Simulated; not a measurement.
# RbCN: reading a single point

```xyz
3
Lattice="2.8791 2.7118 0.0000 2.8791 -2.7118 0.0000 -0.3003 0.0000 -3.8855" Properties=species:S:1:pos:R:3 pbc="T T T"
C     2.2623    0.0000   -2.4673
N     3.2201    0.0000   -1.7718
Rb    0.0000    0.0000    0.0000
```

Single point with r2SCAN, no spin polarisation. Cutoff 500 eV, PAW datasets, 7×7×7 Γ-centred k mesh, fermi-dirac filling (width 0.1 eV).

- Stress: The pressure is 0.7 GPa (compression positive), so with the atoms held at these fractions the cell would first expand; the forces are large, so a full relaxation may end otherwise. The principal stresses -1.1, 1.6, 1.6 GPa differ, so its shape would change too.
- Electronic structure: The gap is 5.11 eV, indirect (the least direct gap found is 6.05 eV).
- Forces: The largest is on C1: 1.88 eV/Å, components (1.41, 0.00, 1.25). It makes 6° with the line to a nearest neighbour, N2 at 1.18 Å, pointing towards it.
- Formation energy: -0.32 eV an atom against the elements' usual phases (free molecules for gases, crystals otherwise, with no correction for O₂ or N₂), so it is bound against them; other compounds may still compete. Relaxing would lower it.

Origin: a known structure type with other elements, at an estimated volume, so it need not be a known compound. Caveats: atoms or cell far from equilibrium.

The run behind this (3 atoms in its input) needed 52 s (wall time) on one thread (processor not recorded). The program was a development build.
